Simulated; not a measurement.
These are results of an electronic-structure code, DFT PBE, scalar-relativistic, plane waves, PAW, not measurements. The screen uses 420 eV, coarse Γ-centred meshes (up to 0.6 Å⁻¹ on the start cell), Gaussian smearing of 0.2 eV, tolerances of 0.08 eV/Å and 0.8 GPa and 16 steps at most, with the symmetry of each start kept. Magnetic atoms start with parallel moments. Energies are free energies per atom, good to about 0.1 eV/atom between metallic cells, end volumes are rough, and groups of ends are read at 0.1 Å.

Two unrelaxed guesses for MnAs:

A.

```cif
data_structure
_symmetry_space_group_name_H-M 'P6/mmm'
_symmetry_Int_Tables_number 191
_cell_length_a 2.9356
_cell_length_b 2.9356
_cell_length_c 4.7737
_cell_angle_alpha 90.000
_cell_angle_beta 90.000
_cell_angle_gamma 120.000
_cell_volume 35.63
loop_
_atom_site_label
_atom_site_type_symbol
_atom_site_symmetry_multiplicity
_atom_site_Wyckoff_symbol
_atom_site_fract_x
_atom_site_fract_y
_atom_site_fract_z
_atom_site_occupancy
Mn1 Mn 1 b 0.00000 0.00000 0.50000 1
As1 As 1 a 0.00000 0.00000 0.00000 1
```

B.

```cif
data_structure
_symmetry_space_group_name_H-M 'P3m1'
_symmetry_Int_Tables_number 156
_cell_length_a 3.6263
_cell_length_b 3.6263
_cell_length_c 3.1760
_cell_angle_alpha 90.000
_cell_angle_beta 90.000
_cell_angle_gamma 120.000
_cell_volume 36.17
loop_
_atom_site_label
_atom_site_type_symbol
_atom_site_symmetry_multiplicity
_atom_site_Wyckoff_symbol
_atom_site_fract_x
_atom_site_fract_y
_atom_site_fract_z
_atom_site_occupancy
Mn1 Mn 1 b 0.33333 0.66667 0.95499 1
As1 As 1 c 0.66667 0.33333 0.78945 1
```

Question: Compare their energies before and after the relaxation.

Answer: As given, A is lower by 0.25 eV/atom. Relaxed, B is lower by 0.54 eV/atom, so the order turns round. A goes from P6/mmm at 17.8 Å³/atom to P6/mmm at 17.4 Å³/atom and gains 0.03 eV/atom. B goes from P3m1 at 18.1 Å³/atom to P-6m2 at 17.7 Å³/atom and gains 0.81 eV/atom. The closest pair in A goes from Mn–As at 2.39 Å to Mn–As at 2.46 Å. The closest pair in B goes from Mn–As at 2.16 Å to Mn–As at 2.61 Å. At the end: counting As atoms around Mn (those within 1.25 times the shortest such distance or 1.15 times the sum of covalent radii), A has Mn 2 and B has Mn 6. The lowest end among all the guesses of this search lies 0.21 eV/atom under the better of the two.

Other magnetic orders may lie lower.

Timing: of two of the runs behind this (PBE cell relaxation; inputs of 2 atoms), the shorter needed 5.8 s of wall time and the longer 25 s, on one thread of AMD EPYC 9R45 (Zen 5). Launch command: `dft run input.yaml --threads 1 --pin off --max-ram 2560MiB --backend cpu --events-out ev --progress --plain --runs-dir out`. The hosts were shared, so the times are rough. The program was a development build.
